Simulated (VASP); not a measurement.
**A VASP 6.6.1 single-point calculation on CsI**

INCAR

```
LWAVE = .FALSE.
EDIFF = 1E-6
IBRION = -1
NELM = 63
LASPH = .TRUE.
SIGMA = 0.02
GGA = PE
NSW = 0
PREC = Accurate
LREAL = .FALSE.
NBANDS = 12
ISMEAR = -1
ISIF = 2
ENCUT = 520
LCHARG = .FALSE.
```

KPOINTS

```
KPOINTS created by Atomic Simulation Environment
0
Gamma
6 6 6
0 0 0
```

POSCAR

```
Cs I
 1.0000000000000000
     0.0000000000000000    4.0368702800999996    4.0368702800999996
     4.0368702800999996    0.0000000000000000    4.0368702800999996
     4.0368702800999996    4.0368702800999996    0.0000000000000000
 Cs  I
   1   1
Cartesian
  0.0000000000000000  0.0000000000000000  0.0000000000000000
  4.0368702800999996  4.0368702800999996  4.0368702800999996
```

The recommended PBE PAW datasets give the neutral cell 16 valence electrons.

Command

```
mpirun -np 1 vasp_std
```

Q: How does this run end, and what does it give?

A: It converged. Results: gap between bands v and c on the k mesh 3.70 eV; least direct gap on the k mesh 3.70 eV; pressure -0.5 GPa. Band v is the last that the valence electrons fill when counted band by band, and c is the next.

OSZICAR

```
N       E                     dE             d eps       ncg     rms          rms(c)
DAV:   1     0.992643652399E+02    0.99264E+02   -0.58954E+03   384   0.106E+03
DAV:   2     0.351338257177E+01   -0.95751E+02   -0.89833E+02   604   0.158E+02
DAV:   3    -0.550985431261E+01   -0.90232E+01   -0.89959E+01   464   0.577E+01
DAV:   4    -0.566124917330E+01   -0.15139E+00   -0.15136E+00   480   0.930E+00
DAV:   5    -0.566331916178E+01   -0.20700E-02   -0.20699E-02   508   0.114E+00    0.160E+00
DAV:   6    -0.549442304250E+01    0.16890E+00   -0.23788E-01   448   0.202E+00    0.121E+00
DAV:   7    -0.547356952365E+01    0.20854E-01   -0.18473E-01   456   0.182E+00    0.700E-01
DAV:   8    -0.548737992421E+01   -0.13810E-01   -0.15750E-02   412   0.774E-01    0.821E-02
DAV:   9    -0.548934756154E+01   -0.19676E-02   -0.34050E-03   468   0.314E-01    0.102E-01
DAV:  10    -0.548953334423E+01   -0.18578E-03   -0.26327E-04   448   0.112E-01    0.238E-02
DAV:  11    -0.548953147661E+01    0.18676E-05   -0.81212E-05   484   0.419E-02    0.513E-03
DAV:  12    -0.548954271599E+01   -0.11239E-04   -0.17645E-05   428   0.299E-02    0.329E-03
DAV:  13    -0.548954285220E+01   -0.13620E-06   -0.15814E-07   360   0.304E-03
   1 F= -.54895429E+01 E0= -.54895429E+01  d E =-.828773E-11
```

Standard output (part)

```
POSCAR found type information on POSCAR CsI
 POSCAR found :  2 types and       2 ions
 LDA part: xc-table for (Slater+PW92), standard interpolation
 POSCAR, INCAR and KPOINTS ok, starting setup
 WAVECAR not read
 entering main loop
```

On sound settings PBE gives a gap of 3.70 eV on its mesh and a pressure of -0.5 GPa for the intended cell.

Run time: the VASP run behind this (2 atoms in its input) took 27 s on one MPI rank of Intel Xeon Platinum 8488C. The host was shared with other jobs.
